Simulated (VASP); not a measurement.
Set up this calculation in VASP 6.6.1, as the native input.

* Task: relaxation of cell and atoms
* Functional: PBE
* Potentials or basis: VASP PAW PBE potentials, release 64 (Zn, Sn_d, N)
* Cutoff: 520 eV
* k mesh: 10 × 6 × 6
* Occupations: gaussian, width 0.1 eV
* Spin: no spin polarisation
* Further INCAR settings: ALGO = Normal; EDIFF = 1e-06; IBRION = 2; EDIFFG = -0.01; NSW = 90; ISIF = 3

The structure of Zn2SnN2 lies in POSCAR:

```
Zn2SnN2
1.0
    3.1530000000      0.0000000000      0.0000000000
    0.0000000000      5.2460000000      0.0000000000
    0.0000000000      0.0000000000      5.8150000000
Zn Sn N
2 1 2
Direct
    0.0000000000      0.2287457100      0.5000000000
    0.0000000000      0.7712542900      0.5000000000
    0.5000000000      0.5000000000      0.0000000000
    0.0000000000      0.5000000000      0.2443680100
    0.0000000000      0.5000000000      0.7556319900
```

The cell was built by a generator and needn't be a form met in nature.

One way to write it, as run:

INCAR

```
PREC = Accurate
ENCUT = 520
EDIFF = 1E-6
ISMEAR = 0
SIGMA = 0.1
LREAL = F
LASPH = T
NELM = 120
ALGO = Normal
ISIF = 3
LWAVE = F
LCHARG = F
GGA = PE
IBRION = 2
NSW = 90
EDIFFG = -0.01
KPAR = 4
```

KPOINTS

```
regular mesh
0
Gamma
  10 6 6
```

Potentials or basis: VASP PAW PBE potentials, release 64 (Zn, Sn_d, N).

Launch:

```console
$ cat potpaw_PBE.64/Zn/POTCAR potpaw_PBE.64/Sn_d/POTCAR potpaw_PBE.64/N/POTCAR > POTCAR
$ mpirun -np 4 vasp_std > vasp.out
```

Results of the run:

```
Relaxed volume                         : 19.22 Å³/atom
Relaxed cell                           : a = 3.159 Å, b = 5.238 Å, c = 5.809 Å, α = 90.00°, β = 90.00°, γ = 90.00°
Space group after relaxing (to 0.05 Å) : Pmmm (No. 47)
Energy gained by relaxing              : 0.1 meV/atom
Ionic steps                            : 6
Pressure after relaxing                : 0.0 GPa
Largest force after relaxing           : 0.004 eV/Å
Band gap on the k mesh                 : none (metal or under the smearing width)
```

Wall time 74 s on 4 MPI ranks on Intel(R) Xeon(R) 6975P-C (Granite Rapids) (shared host), peak memory 0.39 GiB a rank.
